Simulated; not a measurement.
All numbers below come from DFT PBE, scalar-relativistic, plane waves, PAW. Settings: cutoff 420 eV, Γ-centred meshes spaced at most about 0.3 Å⁻¹, and about 0.25 Å⁻¹ or finer for metals (2π included), Gaussian smearing. No spin polarisation.

These are static total energies at zero pressure.

Compare these two cells of MgPbBr3, each relaxed at this level.

A.

```
Mg Pb Br
1.0
     7.84678    0.00000    0.00000
    -3.92339    6.79551    0.00000
     0.00000    0.00000    5.74472
Mg Pb Br
1 1 3
Direct
  0.00000 0.00000 0.00000
  0.00000 0.00000 0.50000
  0.35122 0.00000 0.50000
  0.00000 0.35122 0.50000
  0.64878 0.64878 0.50000
```

B.

```
Mg Pb Br
1.0
     6.35043    0.00000    0.00000
    -3.17521    5.49963    0.00000
     0.00000    0.00000    5.67130
Mg Pb Br
1 1 3
Cartesian
  0.0000 0.0000 0.0000
  0.0000 0.0000 2.8357
  3.1752 0.0000 0.0000
  -1.5876 2.7498 0.0000
  1.5876 2.7498 0.0000
```

Question: Which would you expect to be lower, and how large is the difference?

Answer: A is lower, by 198 meV/atom. A has space group P-62m (No. 189), 61.3 Å³/atom and no gap on its mesh; B has space group P6/mmm (No. 191), 39.6 Å³/atom and no gap. Counting Br atoms around Mg and Pb (those within 1.25 times the shortest such distance or 1.15 times the sum of covalent radii; the shortest distance is added where it is long for a bond), A has Mg 6 from 4.0 Å, Pb 3 and B has Mg 6 from 3.2 Å, Pb 12 from 4.3 Å. Both come from invented guesses. The lowest form computed isn't among them: it has the cubic perovskite type, space group Pm-3m (No. 221), 29.4 Å³/atom and lies 0.63 eV/atom below the best shown.

Weakly bound directions are ill-defined at this level, which has no dispersion term (P-62m), and this can change margins and order among such cells. Spin–orbit coupling, which can matter for Pb, is left out. In P-62m, P6/mmm an odd number of electrons in the primitive cell allows no gap without spin; a larger cell or a magnetic state could open one. Cells relaxed within their symmetry can be saddle points. Some types were kept out of the candidates beforehand, so the set may lack a known form.
